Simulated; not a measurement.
# GeS: a single-point run

Aim: a sound single-point run of GeS. The structure is shown as the input types it. The cell is built on a prototype (rocksalt) and needn't be the phase found in nature.

Computed with an electronic-structure code (density functional or hybrid calculation with the settings of its input, plane waves (as first typed), unless a step's input says otherwise).

3 further runs of the same task are left out: 1 for a known fault of the program, 2 that didn't finish.

## 1. Starting point

Symmetry: Fm-3m, No. 225, cubic system. Conventional cell: a = 5.393 Å, b = 5.393 Å, c = 5.393 Å, α = 90.00°, β = 90.00°, γ = 90.00°. Ge (site symmetry m-3m) has 6 S at 2.70 Å as nearest neighbours. S (site symmetry m-3m) has 6 Ge at 2.70 Å as nearest neighbours.

As a file:

```xyz
2
Lattice="0.0000 2.6967 2.6967 2.6967 0.0000 2.6967 2.6967 2.6967 0.0000" Properties=species:S:1:pos:R:3 pbc="T T T"
Ge    0.0000    0.0000    0.0000
S     2.6967    2.6967    2.6967
```

## 2. Input and run

Contents of input.yaml:

```yaml
crystal:
  lattice:
    - [0.0, 2.696718612, 2.696718612]
    - [2.696718612, 0.0, 2.696718612]
    - [2.696718612, 2.696718612, 0.0]
  atoms:
    - { symbol: Ge, position: [0.0, 0.0, 0.0] }
    - { symbol: S, position: [0.5, 0.5, 0.5] }
kpoints:
  mp_grid: { grid: [6, 6, 6] }
hamiltonian:
  xc: pbe
scf:
  occupations: { method: fixed }
  n_extra_bands: 4
  max_iter: 54
output:
  forces: true
  stress: true
  eigenvalues: true
basis:
  ecutrho_ratio: 1
```

The run is started by

```
> dft run input.yaml --threads 4 --pin off --max-ram 3686MiB --backend cpu --events-out ev --progress --plain --runs-dir out
```

Q: Will this input give a usable result? If not, why, and what should change?

The program finished normally, with warnings (cutoff below recommended). It gives a pressure of 35 GPa, which is large; a structure far from rest gives such values too, whatever the setting.

Look at the input: basis.ecutrho_ratio is 1. The density cutoff must be at least four times the energy cutoff of the waves.

Run again and compare: delete basis.ecutrho_ratio (the default then holds).

Timing: of two timed runs behind this (inputs of 2 atoms), the shorter took 0.36 s of wall time and the longer 0.41 s, on 4 threads of Arm Neoverse V2. Of these: PBE single point, 0.41 s. The hosts were shared, so the times are rough. The program was a development build.
